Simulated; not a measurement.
Computed with an electronic-structure code, DFT PBE, scalar-relativistic, plane waves, PAW. All cells share a 420 eV cutoff and Γ-centred k meshes spaced at most about 0.3 Å⁻¹ (about 0.25 or finer for metals, 2π included). No spin polarisation.

All energies are static (0 K, no zero-point motion).

Problem. Order these relaxed structures of MgZr2O3 by energy, lowest first, with the energy over the lowest of them.
A.

Space group C2/m (No. 12). a = 5.365 Å, b = 9.294 Å, c = 5.761 Å, α = 90.00°, β = 107.87°, γ = 90.00°
| atom | site | symmetry | x | y | z |
| --- | --- | --- | --- | --- | --- |
| Mg | 4g | 2 | 0.0000 | 0.1667 | 0.0000 |
| Zr | 2c | 2/m | 0.0000 | 0.0000 | 0.5000 |
| Zr | 4h | 2 | 0.5000 | 0.1647 | 0.5000 |
| Zr | 2b | 2/m | 0.5000 | 0.0000 | 0.0000 |
| O | 8j | 1 | 0.2552 | 0.1760 | 0.7892 |
| O | 4i | m | 0.7830 | 0.0000 | 0.7938 |

B.

Space group P-62m (No. 189). a = 5.393 Å, b = 5.393 Å, c = 3.095 Å, α = 90.00°, β = 90.00°, γ = 120.00°
```
atom  site  symmetry       x       y       z
  Mg    1a      -62m  0.0000  0.0000  0.0000
  Zr    2d      -6.. 0.3333  0.6667  0.5000
   O    3f       m2m  0.4145  0.0000  0.0000
```

Solution. A (0 meV/atom), B (72 meV/atom). Counting O atoms around Mg and Zr (those within 1.25 times the shortest such distance or 1.15 times the sum of covalent radii): A has Mg 6, Zr 6; B has Mg 3, Zr 6. Both come from invented guesses. The lowest form computed isn't among them: it has Mg and Zr ordered on rock salt sites, space group P-3m1 (No. 164), 11.3 Å³/atom and lies 21 meV/atom below the best shown.

Cells relaxed within their symmetry can be saddle points. Some structure types and database cells were kept out of the candidates from the start, so a known form may be missing.
